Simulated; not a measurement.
All numbers below come from DFT PBE, scalar-relativistic, plane waves, PAW. Cutoff 420 eV, Γ-centred meshes of about 0.25 Å⁻¹ or finer for metals and 0.3 Å⁻¹ for insulators (2π included), Gaussian smearing. Collinear spin where magnetic atoms keep a moment.

These relaxed cells of ZnNi both derive from the fcc lattice, more or less distorted, and differ in how Zn and Ni are arranged on its sites.

Cell 1. (no moments)

```
CELL_PARAMETERS angstrom
2.71338 0.00000 0.00000
0.00000 2.71338 0.00000
0.00000 0.00000 3.27972
ATOMIC_POSITIONS crystal
Zn 0.50000 0.50000 0.50000
Ni 0.00000 0.00000 0.00000
```

Cell 2. (no moments)

```
CELL_PARAMETERS angstrom
2.65714 0.00000 0.00000
0.00000 2.65714 0.00000
0.00000 0.00000 7.06094
ATOMIC_POSITIONS crystal
Zn 0.00000 0.50000 0.85067
Zn 0.50000 0.00000 0.14933
Ni 0.00000 0.50000 0.38534
Ni 0.50000 0.00000 0.61466
```

Problem. Which of the two orders is favoured, and by what margin per atom?

Solution. Cell 1 (P4/mmm) is lower; cell 2 (P4/nmm) lies 143 meV/atom higher. Cell 1, 12.1 Å³/atom, no gap on its mesh: Zn has 8 Ni at 2.52 Å and 4 Zn at 2.71 Å; Ni has 8 Zn at 2.52 Å and 4 Ni at 2.71 Å. Cell 2, 12.5 Å³/atom, no gap on its mesh: Zn is surrounded by 4 Ni at 2.51 Å, 4 Zn at 2.66 Å and 4 Zn at 2.82 Å; Ni has 4 Ni at 2.48 Å, 4 Zn at 2.51 Å and 4 Ni at 2.66 Å.

Trial moments fell under 0.15 μB along the way in P4/mmm and P4/nmm; another start might hold them. Cells relaxed within their symmetry can be saddle points. Other orderings may lie lower.

Cost: 4 of the runs behind this (PBE cell relaxation; inputs of 2 to 4 atoms) needed 29 s to 1.9 min of wall time each, on one thread of Arm Neoverse V1. Launch command: `dft run input.yaml --threads 1 --pin off --max-ram 2560MiB --backend cpu --events-out ev --progress --plain --runs-dir out`. The hosts were shared, so the times are rough. The program was a development build.
